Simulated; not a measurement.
**Is this SiS2 structure stable?**

The cell was found from a structure generator's guess, not taken from experiment.

Theory: DFT PBE, scalar-relativistic, plane waves, PAW. Plane waves to 420 eV, a 12×12×1 mesh through Γ for the 3-atom cell and 0.02 eV Gaussian smearing; no spin polarisation.

The sheet is periodic along a and b; c holds vacuum.

```
CELL_PARAMETERS angstrom
3.30042 0.00000 0.00000
-1.65021 2.85825 0.00000
0.00000 0.00000 29.08954
ATOMIC_POSITIONS crystal
Si 0.00000 0.00000 0.29241
S 0.66667 0.33333 0.24691
S 0.33333 0.66667 0.33791
```

Formation energies are uncorrected and refer to the elements' standard structures at the same level.

Question: These tests were run: energy against the elements; phonons on a 3×3×1 q mesh. What do they show?

Answer:

```json
{"test": "energy against the elements", "result": "−0.556 eV/atom"}
{"test": "phonons on a 3×3×1 q mesh", "result": "no imaginary mode on the mesh, but the interpolation dips to 28i cm⁻¹ between its points"}
```

It fails none of these tests outright. Whether a mixture of other phases lies lower isn't tested here. Undecided: phonons on a 3×3×1 q mesh (too near zero for this accuracy).

The reference form of S is held partly by dispersion forces, which this level lacks. The run for the phonons used a 12×12×1 k mesh.

Wall time of the runs, where recorded: PBE single point (3 atoms), 6 s; PBE cell relaxation (2 runs, 3 atoms), 41 to 51 s each; PBE phonon run, 16 min. They ran on one thread of Intel Xeon at 2.5 GHz (Skylake/Cascade Lake). The times give a sense of scale, and aren't a controlled comparison. The hosts were shared, and the program was a development build.
